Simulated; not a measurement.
The computed numbers are results of PBEsol, scalar-relativistic (collinear spin) in a plane-wave PAW code at 420 eV, 12×12×6 k-mesh, Gaussian smearing of 0.05 eV. The datasets are the program's generated set soft_2.

The calculation on XP2, where X is one element, gave:

| Property | Result |
| --- | --- |
| Space group | P-3m1 (No. 164) |
| Conventional cell | a = 3.015 Å, b = 3.015 Å, c = 4.606 Å, α = 90.00°, β = 90.00°, γ = 120.00° |
| Volume | 12.09 Å³/atom |
| Band gap | zero (metallic) |
| Density of states at the Fermi level | 0.56 states/(eV·atom) |
| Magnetic state | non-magnetic (the starting moments died out) |
| Site spin moments | none |
| Formation energy from the elements (0 K, uncorrected) | -0.25 eV/atom |
| Bulk modulus (Birch–Murnaghan) | 154 GPa |

Sites: X on 1a, P on 2d.

Task: Which element is X?
A. Co
B. Ni
C. Mn
D. Fe

Result: A. X is Co, so the compound is CoP2.

The structure was built from a prototype; whether the compound forms in it isn't claimed.

The starting moments died out; a magnetic state reached from other starts isn't excluded.

Timing: 5 of the runs behind this (inputs of 3 atoms) took 3.3 to 8.1 s of wall time each (median 7.8 s), on 4 threads (processor not recorded). The program was a development build.
